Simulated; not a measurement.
Theory: DFT PBE, scalar-relativistic, plane waves, PAW. Settings: cutoff 420 eV, Γ-centred meshes spaced at most about 0.3 Å⁻¹, and about 0.25 Å⁻¹ or finer for metals (2π included), Gaussian smearing. No spin polarisation.

All energies are static (0 K, no zero-point motion).

Compare these two cells of Sr4Ta2O, each relaxed at this level.

A. Space group P4/nmm (No. 129), tetragonal, a = 3.628 Å, c = 34.239 Å. Sr on its first site has 4 Sr at 3.63 Å and 8 Sr at 4.29–4.30 Å; Sr on its second site is surrounded by 4 Sr at 3.63 Å and 8 Sr at 4.28–4.30 Å; around Sr on its third site lie 4 O at 2.61 Å, 4 Ta at 3.56 Å, 4 Sr at 3.63 Å and 1 Ta at 3.80 Å; around Ta on its first site lie 1 O at 1.97 Å, 5 Ta at 2.89–2.97 Å, 4 Sr at 3.56 Å and 4 Ta at 3.63 Å; O is surrounded by 1 Ta at 1.97 Å and 4 Sr at 2.61 Å; 2 more sites not described.

B. Space group P4mm (No. 99), tetragonal, a = 3.669 Å, c = 16.769 Å. Sr on its first site has 4 O at 2.63 Å, 5 Ta at 3.47–3.54 Å and 4 Sr at 3.67 Å; Sr on its second site has 4 Sr at 3.67 Å and 4 Sr at 4.27 Å; around Sr on its third site lie 5 Ta at 3.42–3.50 Å, 4 Sr at 3.67 Å and 4 Sr at 4.41 Å; around Ta on its first site lie 1 O at 1.99 Å, 4 Ta at 2.80 Å, 5 Sr at 3.42–3.54 Å and 4 Ta at 3.67 Å; O is surrounded by 1 Ta at 1.99 Å and 4 Sr at 2.63 Å; 2 more sites not described.

**Question.** Which is lower in energy, and by how much?

**Answer.** A is lower, by 93 meV/atom. A has space group P4/nmm (No. 129), 32.2 Å³/atom and no gap on its mesh; B has space group P4mm (No. 99), 32.3 Å³/atom and no gap. Both come from invented guesses.

Spin–orbit coupling, which can matter for Ta, is left out. Cells relaxed within their symmetry can be saddle points.
